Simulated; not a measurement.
A plane-wave run on Nb$_{2}$C

Input file of the program:

```yaml
crystal:
  lattice:
    - [3.052546, 0.0, 0.0]
    - [-1.526273, 2.643584, 0.0]
    - [0.0, 0.0, 4.861429]
  atoms:
    - { symbol: Nb, position: [0.3333, 0.6667, 0.25201] }
    - { symbol: Nb, position: [0.6667, 0.3333, 0.74799] }
    - { symbol: C, position: [0.0, 0.0, 0.0] }
  symmetry: { tolerance: 0.0003 }
kpoints:
  mp_grid: { grid: [13, 13, 7], shift: [0, 0, 0] }
  band_path:
    path:
      - [0.0, 0.0, 0.0]
      - [0.5, 1.5e-07, 0.0]
      - [0.33333333, 0.33333349, 0.0]
      - [0.0, 0.0, 0.0]
      - [0.0, 0.0, 0.5]
      - [0.5, 1.5e-07, 0.5]
      - [0.33333333, 0.33333349, 0.5]
      - [0.0, 0.0, 0.5]
      - [0.5, 1.5e-07, 0.5]
      - [0.5, 1.5e-07, 0.0]
      - [0.33333333, 0.33333349, 0.5]
    npoints: 6
magnetization:
  spin_polarized: false
scf:
  occupations: { method: fermi_dirac }
  lower_state_search: "off"
  max_iter: 200
hamiltonian:
  pseudopotentials: { kind: paw }
  xc: r2scan
basis:
  ecutwfc: 500
  fft_grid_basis: typed
output:
  forces: true
  stress: true
  eigenvalues: true
  bader: true
  populations: true
  elf: true
  write_potential: true
  volumetric_format: npy
  dos:
    e_range: [-12, 8]
    de: 0.05
    projected: { site_lists: { C: [C], Nb: [Nb] } }
checkpoint:
  read: saved_state
```

The run starts from an earlier solution of this cell. 

Excerpt of what it printed:

```
Warning: the atoms were moved onto the symmetric positions of the space group found under crystal.symmetry.tolerance 3.0e-4 (fractional; no operation is sought that the atoms, as they stand in a round, miss by more than twice it, and no atom is moved by as much as it), and the run uses the moved positions.
Pseudopotentials: kind: paw
Pseudopotential: Nb, paw, valence charge 13, recommended cutoff 500 eV (meta_gga), Nb.paw
Pseudopotential: C, paw, valence charge 4, recommended cutoff 500 eV (meta_gga), C.paw
Functional definition: r2SCAN
  exchange = r2scan_x(k0 = k0, k1 = k1, a1 = a1)
  correlation = r2scan_c
Crystal: 3 atoms, lattice volume = 39.230 Å³
Basis set: ecut = 500 eV, 989 PW (Γ), exchange–correlation on 96×96×144 points (64 copies of the dense FFT grid, shifted against one another)
Bands: 19, of which v1, the nominal top of the filled ones, is band 15 counted from 1 (14 counted from 0)
Symmetry: 12 space group operations
Space group: P-3m1 (ITA 164), of the structure as read, at distance tolerance 1.0e-3 Å
k-points: 126 of 1183
Initial density: read from a saved state, or passed on in memory by an earlier SCF of this step, an earlier step, the calling program or the single point that the run made first
Functional: x = r2scan, c = r2scan; τ floored in thin density (d = 2e-4 eV/Å³)
SCF iter   1: F=-9380.4867 eV  Δρ=1.16e-3  dr2=1.20e-4  dr2_τ=6.36e-3
SCF iter   2: F=-9380.4869 eV  Δρ=6.25e-4  dr2=4.46e-5  dr2_τ=3.17e-5
SCF iter   3: F=-9380.4869 eV  Δρ=1.12e-4  dr2=3.89e-6  dr2_τ=1.30e-6
SCF iter   4: F=-9380.4870 eV  Δρ=4.81e-5  dr2=4.18e-7  dr2_τ=1.99e-7
SCF iter   5: F=-9380.4870 eV  Δρ=8.56e-6  dr2=2.62e-8  dr2_τ=3.63e-9
Free energy (F): -9380.4870 eV
Harris-Foulkes:  -9380.4870 eV  (|F-HF|=5.15e-9)
Internal energy: -9380.4472 eV  (E = F + TS)
E sigma→0 (E₀):  -9380.4671 eV
Entropy (-TS):   -0.0397 eV (-13.243 meV/atom)
Fermi energy:    18.6537 eV
--- Per-component energies (eV) ---
  E_band       = -111.8582
  E_kinetic    = 884.9556
  E_local      = -1410.0653  (includes V_loc(G=0)·N_el)
  E_nonlocal   = 261.7378
  E_hartree    = 442.0295
  E_xc         = -390.9317
  E_vxc        = -544.2925  (∫ρ·V_xc dr)
  E_paw        = -6280.0769  (= ΣΔE_a)
  E_vpaw       = -221.3141  (= ΣTr[D̂ρ^β])
  E_aug_tail   = 0.0000  (compensation charges beyond the density's cutoff)
  E_vtau       = 33.0621  (kinetic-family band-sum trace: ∫τ·v_τ [+ j·A + Jᵃ·Aᵃ] dr)
  E_ewald      = -2887.6865
  E_core_change = -0.4096  (= ΣΔE_core)
  E_smearing   = -0.0397  (= −TS)
--- Forces (eV/Å), atoms counted from 1 ---
  atom   1  Nb     0.0000     0.0000     0.4755
  atom   2  Nb     0.0000     0.0000    -0.4755
  atom   3  C      0.0000     0.0000     0.0000
--- Stress (GPa, compression-positive) ---
       22.1031       0.0000       0.0000
        0.0000      22.1031       0.0000
        0.0000       0.0000      21.6913
  P = ⅓ Tr σ = 21.9658 GPa (219.658 kbar)
--- Bader charges: 3 sites ---
  site symbol  charge [e]  shift [e]
     0     Nb      0.9167     0.0006
     1     Nb      0.9166     0.0006
     2      C     -1.8333     0.0012
```

Total energies depend on the potentials used, so only differences within one code and one set of settings carry meaning.

Origin: a known structure type with other elements, at an estimated volume, so it need not be a known compound. Caveats: atoms or cell far from equilibrium.

The run behind this (3 atoms in its input) took 37 s of wall time on one thread (processor not recorded). The program was a development build.
